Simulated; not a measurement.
**CrTe: the effect of Hubbard term**

Crystal: CrTe.

```
CELL_PARAMETERS angstrom
3.55919 0.00000 0.00000
0.00000 3.55919 0.00000
0.00000 0.00000 3.55919
ATOMIC_POSITIONS crystal
Cr 0.00000 0.00000 0.00000
Te 0.50000 0.50000 0.50000
```

The cell comes from a database or a generator and needn't be the stable form of this composition.

Alike in all runs:

* Program: an electronic-structure code
* Task: density of states
* Functional: LDA
* Potentials or basis: built-in PAW
* Cutoff: 420 eV (not typed: the program's choice for these potentials)
* k mesh: 6 × 6 × 6
* Occupations: fermi-dirac, width 0.05 eV
* Spin: collinear spin, ferromagnetic start
* Starting moments: [3.0, 0.0] μB
* Hubbard projectors: ortho-atomic (the default)
* Double counting: fll (the default)

```csv
Hubbard term,pressure (GPa),moment (μB)
none,-7.8,3.85
Cr d U = 2 eV,-4.0,4.08
Cr d U = 3 eV,?,?
Cr d U = 4 eV,-1.0,4.18
Cr d U = 5 eV,0.2,4.23
Cr d U = 6 eV,1.4,4.28
Cr d U = 8 eV,3.5,4.43
```

Q: What does the run with Hubbard term Cr d U = 3 eV give?

A: Pressure -2.4 GPa; moment 4.12 μB.

Worked out: A parabola through the other rows of the pressure, of slope 1.54 GPa per eV there, gives -2.5 GPa, against the run's -2.4. A parabola through the other rows of the moment, of slope 0.0724 μB per eV there, gives 4.11 μB, against the run's 4.12.

Caveats: a cell with one magnetic atom can't hold antiferromagnetic order, which such compounds often take; the PAW data sets come from PBE, with cores solved anew for the run's functional, which leaves a small shift of forces and pressure; the density of states is complete only up to the lowest level of the last band computed; the magnetic or orbital state may not be the lowest (some runs); the U is typed as a test and isn't derived for this compound (some runs).

Runs at the PBE level aren't shown here.

Time and hardware: 7 timed runs behind this (inputs of 2 atoms) took 1.9 to 2.9 s of wall time each (median 2.6 s), on 2 threads of Arm Neoverse V2. Launch command: `dft run input.yaml --threads 2 --pin off --max-ram 5632MiB --backend cpu --events-out ev --progress --plain --runs-dir out`. The hosts were shared, so the times are rough. The program was a development build.
